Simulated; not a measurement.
## Relaxation: TlNiS$_{2}$

Launch command:

```bash
dft run input.yaml --threads 2 --pin off --max-ram 4096MiB --backend cpu --events-out ev --progress --plain --runs-dir out
```

Input:

```yaml
crystal:
  lattice:
    - [1.70988665, 2.96160813, 0.0]
    - [-3.41977331, 5.92321626, 0.0]
    - [0.0, 0.0, 6.38920616]
  atoms:
    - { symbol: Ni, position: [0.0, 0.0, 0.0] }
    - { symbol: Ni, position: [0.0, 0.5, 0.0] }
    - { symbol: Tl, position: [0.0, 0.0, 0.5] }
    - { symbol: Tl, position: [0.0, 0.5, 0.5] }
    - { symbol: S, position: [0.3333, 0.1667, 0.245] }
    - { symbol: S, position: [0.3333, 0.6667, 0.245] }
    - { symbol: S, position: [0.6667, 0.3333, 0.755] }
    - { symbol: S, position: [0.6667, 0.8333, 0.755] }
kpoints:
  mp_grid: { grid: [6, 3, 3], shift: [0, 0, 0] }
magnetization:
  spin_polarized: true
scf:
  occupations: { method: fermi_dirac, width: 0.0124 }
  lower_state_search: "off"
hamiltonian:
  pseudopotentials: { kind: paw }
  xc: r2scan
basis:
  ecutwfc: 500
  fft_grid_basis: typed
relax:
  max_steps: 40
  cell: { p_target: 0.0 }
output:
  forces: true
  stress: true
  eigenvalues: true
  bader: true
  populations: true
  elf: true
  write_potential: true
  volumetric_format: npy
  dos:
    e_range: [-12, 8]
    de: 0.05
    projected: { site_lists: { Ni: [Ni], S: [S], Tl: [Tl] } }
  write_density: true
checkpoint:
  read: saved_state
```

Origin of the cell: a known structure type with other elements, at an estimated volume, so it need not be a known compound.

The saved state is a converged single point of the same cell. Its moments changed on the way.

Excerpt of the output:

```
Warning: crystal.lattice misses the space group found at crystal.symmetry.tolerance 1.0e-5 in a digit that the deck types, which is why this is a warning: making the lattice exact moves one o […]
band count auto-derived: 53 (N_el = 86.0; filled up to band 43; 52 by the electrons, moments and atoms)
Pseudopotentials: kind: paw
Pseudopotential: Ni, paw, valence charge 18, recommended cutoff 500 eV (meta_gga), Ni.paw
Pseudopotential: Tl, paw, valence charge 13, recommended cutoff 500 eV (meta_gga), Tl.paw
Pseudopotential: S, paw, valence charge 6, recommended cutoff 500 eV (meta_gga), S.paw
Functional definition: r2SCAN
  exchange = r2scan_x(k0 = k0, k1 = k1, a1 = a1)
  correlation = r2scan_c
Crystal: 8 atoms, lattice volume = 129.420 Å³
Basis set: ecut = 500 eV, 3283 PW (Γ), exchange–correlation on 100×200×192 points (64 copies of the dense FFT grid, shifted against one another)
[… 14 lines left out …]
Initial density: read from a saved state, or passed on in memory by an earlier SCF of this step, an earlier step, the calling program or the single point that the run made first
Functional: x = r2scan, c = r2scan; τ floored in thin density (d = 2e-4 eV/Å³)
SCF iter   1: F=-38229.439611 eV  HF=-38227.629997 eV  Δρ=2.03e-2  dr2=3.18e-2  dr2_τ=4.12e-3  dr2_m=1.59e-1  M=2.732 μB ∫|m|=3.214 μB
SCF iter   2: F=-38229.494273 eV  HF=-38228.741155 eV  Δρ=1.43e-2  dr2=1.46e-2  dr2_τ=1.77e-2  dr2_m=7.85e-2  M=2.658 μB ∫|m|=3.194 μB
SCF iter   3: F=-38229.439377 eV  HF=-38229.530859 eV  Δρ=8.48e-3  dr2=1.04e-1  dr2_τ=4.55e-4  dr2_m=1.43e-2  M=2.743 μB ∫|m|=3.290 μB  defer=5
SCF iter   4: F=-38229.528306 eV  HF=-38229.527224 eV  Δρ=9.53e-4  dr2=5.69e-4  dr2_τ=5.24e-5  dr2_m=3.74e-4  M=2.622 μB ∫|m|=3.234 μB  defer=5
SCF iter   5: F=-38229.528108 eV  HF=-38229.528538 eV  Δρ=9.54e-4  dr2=8.92e-4  dr2_τ=4.07e-6  dr2_m=2.80e-4  M=2.627 μB ∫|m|=3.245 μB  defer=124
SCF iter   6: F=-38229.528561 eV  HF=-38229.528826 eV  Δρ=6.51e-4  dr2=4.39e-4  dr2_τ=2.13e-6  dr2_m=1.20e-4  M=2.599 μB ∫|m|=3.246 μB  defer=124
SCF iter   7: F=-38229.528184 eV  HF=-38229.528940 eV  Δρ=7.75e-4  dr2=8.44e-4  dr2_τ=2.16e-6  dr2_m=1.45e-4  M=2.584 μB ∫|m|=3.242 μB  defer=124
SCF iter   8: F=-38229.528894 eV  HF=-38229.528892 eV  Δρ=9.68e-5  dr2=3.95e-6  dr2_τ=2.64e-7  dr2_m=4.90e-6  M=2.591 μB ∫|m|=3.246 μB  defer=124
SCF iter   9: F=-38229.528870 eV  HF=-38229.528900 eV  Δρ=1.95e-4  dr2=3.96e-5  dr2_τ=1.39e-7  dr2_m=1.11e-5  M=2.597 μB ∫|m|=3.249 μB  defer=124
SCF iter  10: F=-38229.528898 eV  HF=-38229.528899 eV  Δρ=5.23e-5  dr2=2.31e-6  dr2_τ=9.72e-9  dr2_m=8.61e-7  M=2.597 μB ∫|m|=3.248 μB  defer=124
SCF iter  11: F=-38229.528899 eV  HF=-38229.528899 eV  Δρ=5.44e-6  dr2=6.71e-8  dr2_τ=9.02e-10  dr2_m=1.11e-8  M=2.597 μB ∫|m|=3.248 μB
relax step   1: F+E_penalty+E_count = -38229.528899 eV  Δ(F+E_penalty+E_count) = +0.000e0 eV  max|allowed force component| = 3.593e0 eV/Å  Δτ_max = 0.0000 Å  P = +21.173 GPa  Ω = 129.420 Å³ […]
relax step   2: F+E_penalty+E_count = -38232.487289 eV  Δ(F+E_penalty+E_count) = -2.958e0 eV  max|allowed force component| = 1.643e0 eV/Å  Δτ_max = 0.1779 Å  P = +3.792 GPa  Ω = 145.130 Å³  e […]
relax step   3: F+E_penalty+E_count = -38233.448528 eV  Δ(F+E_penalty+E_count) = -9.612e-1 eV  max|allowed force component| = 6.567e-1 eV/Å  Δτ_max = 0.1854 Å  P = +2.155 GPa  Ω = 147.245 Å³ […]
relax step   4: F+E_penalty+E_count = -38233.787743 eV  Δ(F+E_penalty+E_count) = -3.392e-1 eV  max|allowed force component| = 4.749e-1 eV/Å  Δτ_max = 0.1612 Å  P = +2.752 GPa  Ω = 149.497 Å³ […]
relax step   5: F+E_penalty+E_count = -38233.888612 eV  Δ(F+E_penalty+E_count) = -1.009e-1 eV  max|allowed force component| = 1.233e-2 eV/Å  Δτ_max = 0.0239 Å  P = -0.499 GPa  Ω = 154.673 Å³ […]
relax step   6: F+E_penalty+E_count = -38233.905117 eV  Δ(F+E_penalty+E_count) = -1.650e-2 eV  max|allowed force component| = 1.127e-1 eV/Å  Δτ_max = 0.0072 Å  P = -0.586 GPa  Ω = 154.986 Å³ […]
relax step   7: F+E_penalty+E_count = -38233.877216 eV  Δ(F+E_penalty+E_count) = +2.790e-2 eV  max|allowed force component| = 1.455e-1 eV/Å  Δτ_max = 0.0389 Å  P = +0.192 GPa  Ω = 154.913 Å³ […]
relax step   8: F+E_penalty+E_count = -38233.913443 eV  Δ(F+E_penalty+E_count) = -8.326e-3 eV  max|allowed force component| = 2.631e-2 eV/Å  Δτ_max = 0.0112 Å  P = -0.055 GPa  Ω = 154.279 Å³ […]
relax step   9: F+E_penalty+E_count = -38233.913538 eV  Δ(F+E_penalty+E_count) = -9.577e-5 eV  max|allowed force component| = 8.862e-3 eV/Å  Δτ_max = 0.0042 Å  P = -0.035 GPa  Ω = 154.402 Å³ […]
relax step  10: F+E_penalty+E_count = -38233.913643 eV  Δ(F+E_penalty+E_count) = -1.042e-4 eV  max|allowed force component| = 1.379e-3 eV/Å  Δτ_max = 0.0017 Å  P = +0.001 GPa  Ω = 154.264 Å³ […]
relax step  11: F+E_penalty+E_count = -38233.924474 eV  Δ(F+E_penalty+E_count) = -1.083e-2 eV  max|allowed force component| = 1.303e-3 eV/Å  Δτ_max = 0.0000 Å  P = +0.013 GPa  Ω = 154.264 Å³  stress off target by 2.79e-2 GPa […]
SCF 11 converged in 9 iterations: F = -38233.924474 eV  dr2 = 1.09e-11
basis re-selected at this cell: Δ(F+E_penalty+E_count) = -1.083e-2 eV, ΔP = +0.012 GPa vs the last step (what re-selecting the basis moved, of the pressure what is left beyond the Pulay corre […]
SCF converged after 9 iterations
Magnetization: 2.0000 μB (44.0000 up, 42.0000 down)
Absolute magnetization: 2.3247 μB (∫|ρ↑−ρ↓|, with the PAW one-centre terms)
Spin contamination: 0.1794 ħ² per cell (⟨S²⟩ above its minimum at these occupations)
Per-site moments (μB) at R_I (Å): [(0.848283, 0.966489), (0.848283, 0.966489), (0.036182, 1.311014), (0.036182, 1.311014), (0.011040, 0.966489), (0.011040, 0.966489), (0.011040, 0.966489), (0.011040, 0.966489)]
Free energy (F): -38233.924474 eV
Harris-Foulkes:  -38233.924474 eV  (|F-HF|=1.46e-11)
Internal energy: -38233.923486 eV  (E = F + TS)
E sigma→0 (E₀):  -38233.923980 eV
Entropy (-TS):   -0.000988 eV (-0.124 meV/atom)
Fermi energy:    9.615195 eV
--- Per-component energies (eV) ---
  E_band       = -887.349360
  E_kinetic    = 1651.758118
  E_local      = -13076.179683  (includes V_loc(G=0)·N_el)
  E_nonlocal   = 2030.256300
  E_hartree    = 5531.640473
  E_xc         = -961.304998
  E_vxc        = -922.570452  (∫ρ·V_xc dr)
  E_paw        = -26105.584830  (= ΣΔE_a)
  E_vpaw       = -1691.818313  (= ΣTr[D̂ρ^β])
  E_aug_tail   = 0.000516  (compensation charges beyond the density's cutoff)
  E_vtau       = 57.922784  (kinetic-family band-sum trace: ∫τ·v_τ [+ j·A + Jᵃ·Aᵃ] dr)
  E_ewald      = -7305.549699
  E_core_change = 1.040318  (= ΣΔE_core)
  E_smearing   = -0.000988  (= −TS)
  Σ components = -38233.924474   (vs F -38233.924474, Δ=0.00e0)
--- Forces (eV/Å), atoms counted from 1 ---
  atom   1  Ni     0.000000     0.000000    -0.000000
  atom   2  Ni     0.000000     0.000000     0.000000
  atom   3  Tl     0.000000     0.000000    -0.000000
  atom   4  Tl     0.000000    -0.000000     0.000000
  atom   5  S      0.000000    -0.000000    -0.001303
  atom   6  S      0.000000    -0.000000    -0.001303
  atom   7  S     -0.000000     0.000000     0.001303
  atom   8  S     -0.000000     0.000000     0.001303
  max |Σ_I F_I| component: 6.94e-18 eV/Å
--- Stress (GPa, compression-positive) ---
        0.005612      -0.000000      -0.000040
       -0.000000       0.005612       0.000023
       -0.000044       0.000026       0.027885
  P = ⅓ Tr σ = 0.0130 GPa (0.130 kbar)
--- Relaxed structure (10 steps of the walk, 9 accepted, 1 SCFs on fresh bases) ---
  F+E_penalty+E_count = -38233.924474 eV   max|allowed force component| = 1.303e-3 eV/Å   (the final SCF, on the basis selected at the relaxed cell)
  cell:  # Å, volume = 154.2643 Å³
    - [1.747037, 3.025957, -3.104e-17]
    - [-3.494075, 6.051914, -7.692e-6]
    - [7.185e-6, -4.148e-6, 7.295256]
  atoms:
    - { symbol: Ni, position: [0.0, 0.0, -2.715e-19] }
    - { symbol: Ni, position: [2.566e-17, 0.500000, -2.713e-19] }
    - { symbol: Tl, position: [0.0, 0.0, 0.500000] }
    - { symbol: Tl, position: [-1.168e-16, 0.500000, 0.5] }
    - { symbol: S, position: [0.333333, 0.166667, 0.163353] }
    - { symbol: S, position: [0.333333, 0.666667, 0.163353] }
    - { symbol: S, position: [0.666667, 0.333333, 0.836647] }
    - { symbol: S, position: [0.666667, 0.833333, 0.836647] }
--- Löwdin populations: 8 sites ---
  site symbol       q [e]    m [muB]
     0     Ni     17.1749     0.8047
     1     Ni     17.1749     0.8047
     2     Tl     12.8246     0.1002
     3     Tl     12.8246     0.1002
     4      S      6.3824     0.0467
     5      S      6.3824     0.0467
     6      S      6.3824     0.0467
     7      S      6.3824     0.0467
  spilling = 0.005481 (of n_electrons = 86.000000)
--- Bader charges: 8 sites ---
  site symbol  charge [e]  shift [e]    m [muB]
     0     Ni      0.7995     0.0004     0.8447
     1     Ni      0.7995     0.0004     0.8447
     2     Tl      0.5293     0.0000     0.0902
     3     Tl      0.5293     0.0000     0.0902
     4      S     -0.6644     0.0002     0.0325
     5      S     -0.6644     0.0002     0.0325
     6      S     -0.6644     0.0002     0.0325
     7      S     -0.6644     0.0002     0.0325
  estimated error of the sums over rays = 2.1e-4 e
```

The starting structure.

Space group P-3m1 (No. 164); the run's cell has a = 3.420 Å, b = 6.840 Å, c = 6.389 Å, α = 90.00°, β = 90.00°, γ = 60.00°. Shortest distances: Ni–S 2.52 Å, S–Tl 2.56 Å, Ni–Tl 3.19 Å, Ni–Ni 3.42 Å, Tl–Tl 3.42 Å, S–S 3.42 Å.

After:

Space group P-3m1 (No. 164); the run's cell has a = 3.494 Å, b = 6.988 Å, c = 7.295 Å, α = 90.00°, β = 90.00°, γ = 60.00°. Shortest distances: Ni–S 2.34 Å, S–S 3.12 Å, S–Tl 3.18 Å, Ni–Ni 3.49 Å, Tl–Tl 3.49 Å.

* Free energy lowered by: 549.4 meV/atom
* Volume change: 19.20 %
* Final pressure: 0.01 GPa
* Relaxation steps listed: 11
* Site moments at the end (small spheres, which read low): Ni1 +0.8, Ni2 +0.8 μB
* Total moment: 2.00 μB

Caveats: no dispersion correction, so spacings can come out too large where layers or molecules are weakly bound; no spin-orbit coupling, though heavy elements are present; the k mesh is coarse if the cell is a metal; the magnetic state was chosen at the start cell and may not be the lowest after relaxing; the relaxation held the start's symmetry, so the end may be a saddle point.

The run took 7.4 min on 2 threads of Arm Neoverse V1 (shared host), peak memory 1 GiB, from a saved density.
